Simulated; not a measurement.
# Equation of state of vanadium, hcp

Theory: DFT, PBEsol, plane waves (420 eV) with PAW, scalar-relativistic. (PAW data from PBE, frozen cores regenerated.)

The cell is scaled uniformly from the relaxed one, with fractional coordinates and shape fixed. Energies are extrapolated to zero smearing, pressures are those at the given smearing. Magnetic state: spin not included.

```csv
V (Å³/atom),E − E₀ (meV/atom),P (GPa)
11.738,132.7,30.27
12.271,54.0,18.21
12.805,11.9,8.25
13.338,0.0,0.04
13.872,13.0,-6.72
14.405,46.5,-12.29
14.939,96.8,-16.86
```

(1) Fit a third-order Birch-Murnaghan equation.

Answers

(1) V₀ = 13.31 Å³/atom, B₀ = 187 GPa, B₀′ = 3.8.

Timing: 7 timed runs behind this (PBEsol equation of state; inputs of 2 atoms) took 3.9 to 6.2 s of wall time each (median 4.1 s), on 2 threads (processor not recorded). The program was a development build.
